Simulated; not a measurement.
Elements on the sites of an ideal diamond lattice, at a guessed lattice constant:

```
C Si
1.0
     2.24566    2.24566    4.49132
    -2.24566   -2.24566    4.49132
     6.73698   -4.49132    2.24566
C Si
10 10
Direct
  0.20000 0.00000 0.60000
  0.10000 0.50000 0.80000
  0.60000 0.00000 0.80000
  0.30000 0.50000 0.40000
  0.70000 0.50000 0.60000
  0.50000 0.50000 0.00000
  0.90000 0.50000 0.20000
  0.97500 0.87500 0.80000
  0.37500 0.87500 0.00000
  0.77500 0.87500 0.20000
  0.00000 0.00000 0.00000
  0.40000 0.00000 0.20000
  0.80000 0.00000 0.40000
  0.57500 0.87500 0.60000
  0.47500 0.37500 0.80000
  0.67500 0.37500 0.40000
  0.17500 0.87500 0.40000
  0.07500 0.37500 0.60000
  0.87500 0.37500 0.00000
  0.27500 0.37500 0.20000
```

Cell and atoms were relaxed without symmetry on coarser meshes and computed once more. Method: DFT PBE, scalar-relativistic, plane waves, PAW.

Plane waves to 420 eV, a k mesh through Γ of 7×7×4 on the computed 20-atom cell and Gaussian smearing (0.02 eV); no spin polarisation.

The relaxation ran on 3×3×2 (shifted) and then 4×4×3 k points with a smearing of 0.1 eV, from sites shaken by 0.02 Å.

What does the relaxation give?

A volume of 10.98 Å³/atom and a gap on the mesh of 0.34 eV. It lies 0.24 eV/atom above the elements' standard states (static lattices, no corrections for gases). The atoms leave their sites by 0.23 Å (root mean square) and 0.37 Å at most, and the cell stretches by up to 1.7 % at fixed volume.

```
C Si
1.0
     2.20126    2.20500    4.35734
    -2.28074   -2.28857    4.43886
     6.65972   -4.47105    2.18123
C Si
10 10
Direct
  0.15522 0.98372 0.64205
  0.08218 0.53609 0.79825
  0.62106 0.96952 0.81320
  0.28863 0.49090 0.41312
  0.69002 0.49065 0.60861
  0.49326 0.54485 0.99390
  0.89145 0.53992 0.19720
  0.96089 0.86139 0.79452
  0.41983 0.85239 0.97089
  0.81749 0.83810 0.17422
  0.03290 0.96806 0.98265
  0.44757 0.97730 0.17058
  0.78573 0.98996 0.37361
  0.54202 0.85808 0.62796
  0.46844 0.37275 0.80728
  0.66373 0.41489 0.39687
  0.18809 0.85096 0.42907
  0.06144 0.36719 0.61232
  0.86407 0.41428 0.99889
  0.26828 0.42078 0.19663
```

An odd mesh misses points on the zone edge, so a gap read on it can be too wide.

This form isn't the usual stable structure of the compound.

Cost: 2 runs of about 8.9 core-minutes in all (earlier runs that led there not counted), on Arm Neoverse N1 (shared hosts).